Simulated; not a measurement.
## From formation energies to a reaction energy: In4Sb3As

All numbers below come from DFT PBE, scalar-relativistic, plane waves, PAW. All cells share a 420 eV cutoff and Γ-centred k meshes spaced at most about 0.3 Å⁻¹ (about 0.25 or finer for metals, 2π included). No spin polarisation.

Energies over the elements count from the elements' standard structures at the same level, with no fitted energy shifts.

Temperature and zero-point effects are left out. For metals, differences of a few meV/atom aren't resolved. Spin–orbit coupling, which can matter for Sb, is left out. The reference form of As is held partly by dispersion forces, which this level lacks.

A trial structure of In4Sb3As (reached from: Sb and As ordered on wurtzite sites; relaxed: space group P3m1 (No. 156), a = 4.604 Å, c = 15.144 Å) has a formation energy of -0.129 eV/atom. At its composition the lowest mixture among the elements and 9 reference phases computed alike (others may be missing) consists of these:

```
       phase  source  ΔE_f (eV/atom)
InAs (F-43m)     COD          -0.244
InSb (F-43m)     COD          -0.128
```

Q: Write the balanced decomposition and find its energy per atom, per formula unit and per mole of formula units.

A: Balancing In, Sb and As gives In4Sb3As → InAs + 3 InSb. The left side holds 8 atoms, and the products take 2/8 (InAs) and 6/8 (InSb) of them. The mixture therefore lies at 2/8 × (-0.244) + 6/8 × (-0.128) = -0.157 eV/atom. The reaction energy is -0.157 − (-0.129) = -0.028 eV/atom. Times 8 atoms that is -0.224 eV per In4Sb3As, and times 96.485 it is -22 kJ per mole of In4Sb3As. Decomposition is downhill, so the trial structure is unstable against this mixture. A margin this small is within the errors of the functional.
